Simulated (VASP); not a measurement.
Here is a VASP 6.6.1 calculation.

File INCAR:

```
PREC = Accurate
ENCUT = 550
EDIFF = 1E-6
ISMEAR = -1
SIGMA = 0.05
LREAL = F
LASPH = T
NELM = 80
ALGO = Normal
ISIF = 2
LWAVE = F
LCHARG = F
GGA = PE
NBANDS = 17
```

The input KPOINTS:

```
Automatic mesh
0
Gamma
  9 9 9
```

POSCAR

```
GaF
1.0
    0.0000000000      2.5769602800      2.5769602800
    2.5769602800      0.0000000000      2.5769602800
    2.5769602800      2.5769602800      0.0000000000
Ga F
1 1
Direct
    0.2500000000      0.2500000000      0.2500000000
    0.0000000000      0.0000000000      0.0000000000
```

KPOINTS_OPT

```
path GXWKGLUWLK,UX
15
line-mode
reciprocal
 0.0000000000  0.0000000000  0.0000000000  G
 0.5000000000  0.0000000000  0.5000000000  X

 0.5000000000  0.0000000000  0.5000000000  X
 0.5000000000  0.2500000000  0.7500000000  W

 0.5000000000  0.2500000000  0.7500000000  W
 0.3750000000  0.3750000000  0.7500000000  K

 0.3750000000  0.3750000000  0.7500000000  K
 0.0000000000  0.0000000000  0.0000000000  G

 0.0000000000  0.0000000000  0.0000000000  G
 0.5000000000  0.5000000000  0.5000000000  L

 0.5000000000  0.5000000000  0.5000000000  L
 0.6250000000  0.2500000000  0.6250000000  U

 0.6250000000  0.2500000000  0.6250000000  U
 0.5000000000  0.2500000000  0.7500000000  W

 0.5000000000  0.2500000000  0.7500000000  W
 0.5000000000  0.5000000000  0.5000000000  L

 0.5000000000  0.5000000000  0.5000000000  L
 0.3750000000  0.3750000000  0.7500000000  K

 0.6250000000  0.2500000000  0.6250000000  U
 0.5000000000  0.0000000000  0.5000000000  X
```

Potentials or basis: VASP PAW PBE potentials, release 64 (Ga_d_GW, F_GW).

Launch:

```console
$ cat potpaw_PBE.64/Ga_d_GW/POTCAR potpaw_PBE.64/F_GW/POTCAR > POTCAR
$ mpirun -np 1 vasp_std > vasp.out
```

Problem. Estimate the band gap along the path.

Solution. 0.78 eV, direct.

Problem. Predict the band gap on the k mesh.

Solution. 1.00 eV, direct.

Levels at the corners of the path, in eV from the valence-band top:
```csv
point,band 6,band 7,band 8,band 9,band 10,band 11,band 12,band 13,band 14,band 15
Γ,-14.43,-5.59,-5.59,-5.59,-5.39,6.67,6.67,6.67,11.26,13.96
X,-14.40,-7.72,-6.25,-6.25,0.00,0.78,6.26,6.26,6.61,11.70
X,-14.40,-7.72,-6.25,-6.25,0.00,0.78,6.26,6.26,6.61,11.70
W,-14.35,-7.54,-6.50,-6.38,-0.01,2.12,4.04,4.96,9.96,13.91
W,-14.35,-7.54,-6.50,-6.38,-0.01,2.12,4.04,4.96,9.96,13.91
K,-14.36,-7.60,-6.61,-6.11,-0.15,1.73,4.04,6.36,8.50,13.84
K,-14.36,-7.60,-6.61,-6.11,-0.15,1.73,4.04,6.36,8.50,13.84
Γ,-14.43,-5.59,-5.59,-5.59,-5.39,6.67,6.67,6.67,11.26,13.96
Γ,-14.43,-5.59,-5.59,-5.59,-5.39,6.67,6.67,6.67,11.26,13.96
L,-14.39,-7.93,-5.82,-5.82,-1.63,1.68,6.54,6.54,10.76,12.82
L,-14.39,-7.93,-5.82,-5.82,-1.63,1.68,6.54,6.54,10.76,12.82
U,-14.36,-7.60,-6.61,-6.11,-0.15,1.73,4.04,6.36,8.50,13.84
U,-14.36,-7.60,-6.61,-6.11,-0.15,1.73,4.04,6.36,8.50,13.84
W,-14.35,-7.54,-6.50,-6.38,-0.01,2.12,4.04,4.96,9.96,13.91
W,-14.35,-7.54,-6.50,-6.38,-0.01,2.12,4.04,4.96,9.96,13.91
L,-14.39,-7.93,-5.82,-5.82,-1.63,1.68,6.54,6.54,10.76,12.82
L,-14.39,-7.93,-5.82,-5.82,-1.63,1.68,6.54,6.54,10.76,12.82
K,-14.36,-7.60,-6.61,-6.11,-0.15,1.73,4.04,6.36,8.50,13.84
U,-14.36,-7.60,-6.61,-6.11,-0.15,1.73,4.04,6.36,8.50,13.84
X,-14.40,-7.72,-6.25,-6.25,0.00,0.78,6.26,6.26,6.61,11.70
```

Caveat: the mesh misses the band edges, which the band path finds closer together.

Cost: the PBE band structure behind this (2 atoms in its input) took 28 s on one MPI rank of Intel Xeon 6975P-C (Granite Rapids). The host was shared, so the time is rough.
